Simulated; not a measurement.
Input

```yaml
crystal:
  lattice:
    - [0.0, 2.5315761754, 2.5315761754]
    - [2.5315761754, 0.0, 2.5315761754]
    - [2.5315761754, 2.5315761754, 0.0]
  atoms:
    - { symbol: Cr, position: [0.125, 0.125, 0.125], spin: -2.624 }
    - { symbol: Cr, position: [0.875, 0.875, 0.875], spin: 2.624 }
hamiltonian:
  xc: r2scan
  pseudopotentials:
    kind: paw
    paw:
      Cr: "pseudopotentials/Cr.paw"
basis:
  ecutwfc: 500
  fft_grid_basis: typed
kpoints:
  mp_grid: { grid: [6, 6, 6], shift: [0, 0, 0] }
magnetization:
  spin_polarized: true
scf:
  occupations: { method: fermi_dirac, width: 0.1 }
```

Terminal output

```
Engine: dft, aarch64-unknown-linux-gnu
Pseudopotentials: kind: paw
Pseudopotential: Cr, paw, valence charge 14, recommended cutoff 500 eV (meta_gga) 
Functional definition: r2SCAN
  parameter k0 = 0.174
  parameter k1 = 0.065
  parameter a1 = 4.9479
  exchange = r2scan_x(k0 = k0, k1 = k1, a1 = a1)
  correlation = r2scan_c
Crystal: 2 atoms, lattice volume = 32.449 Å³
Basis set: ecut = 500 eV, 869 PW (Γ), exchange–correlation on 108×108×108 points (64 copies of the dense FFT grid, shifted against one another)
Bands: 21, of which v1, the nominal top of the filled ones, is band 14 counted from 1 (13 counted from 0)
Symmetry: 24 space group operations
Space group: F-43m (ITA 216), of the structure as read, at distance tolerance 3.2e-5 Å
Magnetic group: BNS 227.130 (UNI 1632), of the structure as read, at distance tolerance 3.2e-5 Å
k-points: 16 of 216 (time reversal used)
Non-local potential: Cr, projectors of the file, l = 0: 3, l = 1: 2, l = 2: 3, l = 3: 1
PAW form: soft (Blöchl's): semilocal exchange-correlation on the pseudo side does not see the compensation charge
PAW frozen core: Cr, regenerated for the run's functional (the file was generated under x = pbe(κ = 0.804, μ = 0.2195149727645171), c = pbe(β = 0.06672455060314922))
PAW one-centre angular grid: Cr, 590 points (default); XC on 160 Gauss nodes
Initial density: superposition of atomic densities (chi_scale 0.1, normalization cell)
Starting moments: Σ|m| = 5.248 μB on 2 of 2 sites
Starting magnetic order: antiferromagnet; an inversion exchanges its spin sublattices: spin-degenerate at every k-point
Initial wavefunctions: pseudopotential atomic-orbital guess
Functional: x = r2scan, c = r2scan; τ floored in thin density (d = 2e-4 eV/Å³)
SCF iter   1: F=—  HF=-6762.176749 eV  |F-HF|=—  |Δ(HF+E_count)|=         —  Δρ=4.79e-2 (↑4.79e-2 ↓4.79e-2)  dr2=2.48e0  dr2_τ=8.05e-3  dr2_m=6.40e-3  M=0.000 μB ∫|m|=4.448 μB  β_m=0.30  ethr=3.10e-3  ⟨swp⟩=3.1  Hψ=2544  notcnv=0
Mixer restart at iter 1: flushing history
spin=Collinear: Kerker preconditioning applied to the charge; magnetization (m = ρ↑ − ρ↓) channel mixes plain (no charge-response kernel on spin).
SCF iter   2: F=—  HF=-6761.065923 eV  |F-HF|=—  |Δ(HF+E_count)|=    1.11e0  Δρ=2.61e-2 (↑2.61e-2 ↓2.61e-2)  dr2=5.41e-1  dr2_τ=8.57e-3  dr2_m=5.12e-2  M=-0.000 μB ∫|m|=4.672 μB  β_m=0.30  ethr=3.10e-3  ⟨swp⟩=2.6  Hψ=1420  notcnv=0  defer=6  κ⁻¹=1.0e0(r=1)
SCF iter   3: F=—  HF=-6761.005439 eV  |F-HF|=—  |Δ(HF+E_count)|=   6.05e-2  Δρ=1.99e-2 (↑1.99e-2 ↓1.99e-2)  dr2=4.14e-2  dr2_τ=3.13e-3  dr2_m=9.48e-2  M=0.000 μB ∫|m|=4.907 μB  β_m=0.30  ethr=1.93e-3  ⟨swp⟩=2.2  Hψ=1162  notcnv=0  defer=6  κ⁻¹=1.5e-2(r=2)
SCF iter   4: F=—  HF=-6761.320555 eV  |F-HF|=—  |Δ(HF+E_count)|=         —  Δρ=3.75e-2 (↑3.75e-2 ↓3.75e-2)  dr2=3.48e-2  dr2_τ=1.09e-2  dr2_m=4.03e-1  M=0.000 μB ∫|m|=5.631 μB  β_m=0.30  ethr=1.48e-4  ⟨swp⟩=2.0  Hψ=1141  notcnv=0  defer=6
Mixer restart at iter 4: flushing history
SCF iter   5: F=—  HF=-6761.331788 eV  |F-HF|=—  |Δ(HF+E_count)|=   1.12e-2  Δρ=2.81e-2 (↑2.81e-2 ↓2.81e-2)  dr2=1.67e-2  dr2_τ=3.93e-3  dr2_m=2.28e-1  M=0.000 μB ∫|m|=5.684 μB  β_m=0.30  ethr=1.24e-4  ⟨swp⟩=2.1  Hψ=1062  notcnv=0  defer=6  κ⁻¹=1.0e0(r=1)
SCF iter   6: F=—  HF=-6761.358806 eV  |F-HF|=—  |Δ(HF+E_count)|=   2.70e-2  Δρ=3.62e-3 (↑3.62e-3 ↓3.62e-3)  dr2=1.91e-3  dr2_τ=1.20e-4  dr2_m=3.47e-3  M=0.000 μB ∫|m|=5.889 μB  β_m=0.30  ethr=5.95e-5  ⟨swp⟩=2.5  Hψ=1326  notcnv=0  defer=6  κ⁻¹=4.4e-3(r=2)
SCF iter   7: F=—  HF=-6761.358352 eV  |F-HF|=—  |Δ(HF+E_count)|=   4.54e-4  Δρ=1.32e-3 (↑1.32e-3 ↓1.32e-3)  dr2=1.26e-3  dr2_τ=3.46e-5  dr2_m=1.86e-4  M=0.000 μB ∫|m|=5.921 μB  β_m=0.30  ethr=6.84e-6  ⟨swp⟩=2.0  Hψ=918  notcnv=0  defer=6  κ⁻¹=5.0e-4(r=3)
SCF iter   8: F=—  HF=-6761.358586 eV  |F-HF|=—  |Δ(HF+E_count)|=   2.34e-4  Δρ=4.43e-4 (↑4.43e-4 ↓4.43e-4)  dr2=2.78e-4  dr2_τ=2.47e-6  dr2_m=7.74e-6  M=-0.000 μB ∫|m|=5.947 μB  β_m=0.30  ethr=4.48e-6  ⟨swp⟩=3.0  Hψ=1310  notcnv=0  defer=6  κ⁻¹=1.3e-4(r=4)
SCF iter   9: F=—  HF=-6761.358910 eV  |F-HF|=—  |Δ(HF+E_count)|=   3.24e-4  Δρ=3.32e-4 (↑3.32e-4 ↓3.31e-4)  dr2=3.30e-5  dr2_τ=1.19e-6  dr2_m=2.06e-5  M=0.000 μB ∫|m|=5.949 μB  β_m=0.30  ethr=9.94e-7  ⟨swp⟩=2.0  Hψ=1126  notcnv=0  defer=6  κ⁻¹=3.8e-6(r=5)
SCF iter  10: F=—  HF=-6761.358923 eV  |F-HF|=—  |Δ(HF+E_count)|=   1.23e-5  Δρ=1.21e-4 (↑1.21e-4 ↓1.21e-4)  dr2=7.79e-6  dr2_τ=2.20e-7  dr2_m=1.36e-6  M=0.000 μB ∫|m|=5.946 μB  β_m=0.30  ethr=1.18e-7  ⟨swp⟩=2.1  Hψ=819  notcnv=0  defer=6  κ⁻¹=1.7e-6(r=6)
SCF iter  11: F=—  HF=-6761.358922 eV  |F-HF|=—  |Δ(HF+E_count)|=   1.03e-6  Δρ=6.34e-5 (↑6.31e-5 ↓6.34e-5)  dr2=1.58e-6  dr2_τ=4.67e-8  dr2_m=6.53e-7  M=-0.000 μB ∫|m|=5.946 μB  β_m=0.30  ethr=2.78e-8  ⟨swp⟩=2.2  Hψ=1140  notcnv=0  defer=6  κ⁻¹=2.8e-7(r=7)
SCF iter  12: F=—  HF=-6761.358924 eV  |F-HF|=—  |Δ(HF+E_count)|=   2.10e-6  Δρ=5.94e-5 (↑5.94e-5 ↓5.94e-5)  dr2=1.58e-6  dr2_τ=3.39e-8  dr2_m=5.26e-7  M=0.000 μB ∫|m|=5.946 μB  β_m=0.30  ethr=5.63e-9  ⟨swp⟩=2.1  Hψ=803  notcnv=0  defer=6  κ⁻¹=4.6e-8(r=8)
SCF iter  13: F=—  HF=-6761.358925 eV  |F-HF|=—  |Δ(HF+E_count)|=   1.45e-6  Δρ=7.66e-6 (↑7.56e-6 ↓7.66e-6)  dr2=3.02e-8  dr2_τ=1.36e-9  dr2_m=5.61e-9  M=0.000 μB ∫|m|=5.946 μB  β_m=0.30  ethr=5.63e-9  ⟨swp⟩=2.0  Hψ=1104  notcnv=0  defer=6  κ⁻¹=3.5e-9(r=8)
SCF iter  14: F=—  HF=-6761.358925 eV  |F-HF|=—  |Δ(HF+E_count)|=   1.59e-7  Δρ=9.39e-6 (↑9.39e-6 ↓9.31e-6)  dr2=3.74e-8  dr2_τ=1.20e-9  dr2_m=1.01e-8  M=-0.000 μB ∫|m|=5.946 μB  β_m=0.30  ethr=1.08e-10  ⟨swp⟩=1.0  Hψ=2087  notcnv=0  κ⁻¹=3.4e-7(r=8)
SCF iter  15: F=-6761.358925 eV  HF=-6761.358925 eV  |F-HF|=5.54e-9  |Δ(HF+E_count)|=   2.46e-7  Δρ=3.20e-6 (↑3.20e-6 ↓2.73e-6)  dr2=4.62e-9  dr2_τ=1.20e-10  dr2_m=1.01e-9  M=-0.000 μB ∫|m|=5.946 μB  ethr=1.08e-10  ⟨swp⟩=3.0  Hψ=1438  notcnv=0
SCF 1 converged in 15 iterations: F = -6761.358925 eV  dr2 = 4.62e-9
this state was not tested for a lower state beside it, because the mixer in use, unlike msr1, does not test its closes by its own steps (another_mixer; see scf.mixing.algorithm and scf.lower_state_search)
SCF converged after 15 iterations
Magnetization: -0.0000 μB (14.0000 up, 14.0000 down)
Absolute magnetization: 5.9463 μB (∫|ρ↑−ρ↓|, with the PAW one-centre terms)
Spin contamination: 2.5367 ħ² per cell (⟨S²⟩ above its minimum at these occupations)
Per-site moments (μB) at R_I (Å): [(-2.6151736021657133, 0.9043688277986383), (2.615172676141942, 0.9043688277986383)]
Free energy (F): -6761.358925 eV
Harris-Foulkes:  -6761.358925 eV  (|F-HF|=5.54e-9)
Internal energy: -6761.323130 eV  (E = F + TS)
E sigma→0 (E₀):  -6761.341028 eV
Entropy (-TS):   -0.035795 eV (-17.898 meV/atom)
Fermi energy:    12.894749 eV
--- Per-component energies (eV) ---
  E_band       = -478.302076
  E_kinetic    = 696.429353
  E_local      = -3417.827791  (includes V_loc(G=0)·N_el)
  E_nonlocal   = 178.744258
  E_hartree    = 1479.750001
  E_xc         = -272.206293
  E_vxc        = -397.098509  (∫ρ·V_xc dr)
  E_paw        = -2422.929594  (= ΣΔE_a)
  E_vpaw       = -523.951978  (= ΣTr[D̂ρ^β])
  E_aug_tail   = 0.000487  (compensation charges beyond the density's cutoff)
  E_vtau       = 25.898443  (kinetic-family band-sum trace: ∫τ·v_τ [+ j·A + Jᵃ·Aᵃ] dr)
  E_ewald      = -3002.738894
  E_core_change = -0.544655  (= ΣΔE_core)
  E_smearing   = -0.035795  (= −TS)
  E_closure    = 0.000000  (closes the sum)
  Σ components = -6761.358925   (vs F -6761.358925, Δ=0.00e0)
```

Launched by

```sh
dft run input.yaml --threads 4 --pin off --max-ram 8192MiB --backend cpu --events-out ev --progress --plain --runs-dir out
```

On 4 threads of Arm Neoverse V2 (shared host) this took about 2.6 s of wall time and 9.1 s of CPU time, with 0.38 GiB at the peak.
